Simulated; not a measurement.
Level of theory: DFT PBE, scalar-relativistic, plane waves, PAW. Each cell gets a short relaxation within its symmetry: 420 eV, a coarse mesh through Γ, smearing of 0.2 eV, at most 16 steps to 0.08 eV/Å and 0.8 GPa. No spin polarisation. Energies are free energies per atom, good to about 0.1 eV/atom between metallic cells, end volumes are rough, and groups of ends are read at 0.1 Å.

Two unrelaxed guesses for MgCd₃Se₃:

A.

```xyz
7
Lattice="2.8215 1.6290 7.0425 -2.8215 1.6290 7.0425 0.0000 -3.2579 7.0425" Properties=species:S:1:pos:R:3 pbc="T T T"
Mg    0.0000    0.0000    0.0000
Cd    0.0000   -1.6290    3.5213
Cd    1.4107    0.8145    3.5213
Cd   -1.4107    0.8145    3.5213
Se    0.0000    0.0000    5.7849
Se    0.0000    0.0000   15.3427
Se    0.0000    0.0000   10.5638
```

B.

```xyz
7
Lattice="6.1042 0.0000 0.0000 -3.0521 5.2864 0.0000 0.0000 0.0000 6.0019" Properties=species:S:1:pos:R:3 pbc="T T T"
Mg    0.0000    0.0000    0.0000
Cd    0.0000    3.5243    0.0000
Cd    3.0521    1.7621    0.0000
Cd    0.0000    0.0000    3.0009
Se    2.0509    0.0000    0.0000
Se   -1.0255    1.7761    0.0000
Se    2.0267    3.5103    0.0000
```

Question: Does the order of the two change on relaxation?

Answer: As given, A is lower by 2.20 eV/atom. Relaxed, B is lower by 0.28 eV/atom, so the order turns round. A goes from R-3m at 27.7 Å³/atom to R-3m at 23.8 Å³/atom and gains 0.15 eV/atom. B goes from P-62m at 27.7 Å³/atom to P-62m at 45.4 Å³/atom and gains 2.63 eV/atom. The closest pair in A goes from Cd–Se at 2.79 Å to Cd–Se at 2.81 Å. The closest pair in B goes from Cd–Se at 2.03 Å to Mg–Se at 2.52 Å. At the end: counting Se atoms around Cd and Mg (those within 1.25 times the shortest such distance or 1.15 times the sum of covalent radii, 1.27 where that leaves under three; a plus sign parts nearer from farther groups; the shortest distance is added where it exceeds 1.18 times the sum of covalent radii; a slash parts the counts of unlike sites), A has Mg 6+6 from 3.6 Å, Cd 2+2 and B has Mg 3, Cd 3/6 from 4.0 Å. The lowest end among all the guesses of this search lies 0.20 eV/atom under the better of the two.

Run times: of two of the runs behind this (PBE cell relaxation; inputs of 7 atoms), the shorter took 91 s of wall time and the longer 2 min, on one thread of Intel Xeon Platinum 8259CL (Skylake/Cascade Lake). Launch command: `dft run input.yaml --threads 1 --pin off --max-ram 2560MiB --backend cpu --events-out ev --progress --plain --runs-dir out`. The hosts were shared, and the program was a development build.
